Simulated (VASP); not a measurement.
Input of a VASP 6.6.1 run:

Contents of POSCAR:

```
MgSe
1.0
    0.0000000000      2.8156464322      2.8156464322
    2.8156464322      0.0000000000      2.8156464322
    2.8156464322      2.8156464322      0.0000000000
Mg Se
1 1
Direct
    0.0000000000      0.0000000000      0.0000000000
    0.2500000000      0.2500000000      0.2500000000
```

Contents of INCAR.step1:

```
  ALGO = Normal
  EDIFF = 1E-4
  ENCUT = 520
  GGA = PE
  ISMEAR = 0
  LASPH = T
  LCHARG = F
  LREAL = F
  LWAVE = T
  NBANDS = 11
  NELM = 100
  PREC = Accurate
  SIGMA = 0.01
```

Contents of INCAR.step2:

```
  ALGO = Normal
  EDIFF = 1E-6
  ENCUT = 520
  ISIF = 2
  ISMEAR = 0
  ISTART = 1
  LASPH = T
  LCHARG = F
  LMIXTAU = T
  LREAL = F
  LWAVE = F
  METAGGA = R2SCAN
  NBANDS = 11
  NELM = 100
  PREC = Accurate
  SIGMA = 0.01
```

Contents of KPOINTS:

```
k-points
0
Gamma
  8 8 8
```

Potentials or basis: VASP PAW PBE potentials, release 64 (Mg, Se).

The run is started by

```bash
$ cat potpaw_PBE.64/Mg/POTCAR potpaw_PBE.64/Se/POTCAR > POTCAR
$ cp INCAR.step1 INCAR
$ mpirun -np 1 vasp_std > vasp.out
$ cp INCAR.step2 INCAR
$ mpirun -np 1 vasp_std > vasp.out
```

Question: Predict the pressure.

Answer: 11.1 GPa.

Question: What does it give for the band gap on the k mesh?

Answer: 3.71 eV, indirect (least direct gap 4.14 eV).

Caveat: the PAW data sets were made with another functional, which shifts forces and pressure a little. A k mesh can miss the band edges.

The r2SCAN single point behind this (2 atoms in its input) took 89 s of wall time on one MPI rank of Intel Xeon Platinum 8175M (Skylake/Cascade Lake). The host was shared, so the time is rough.
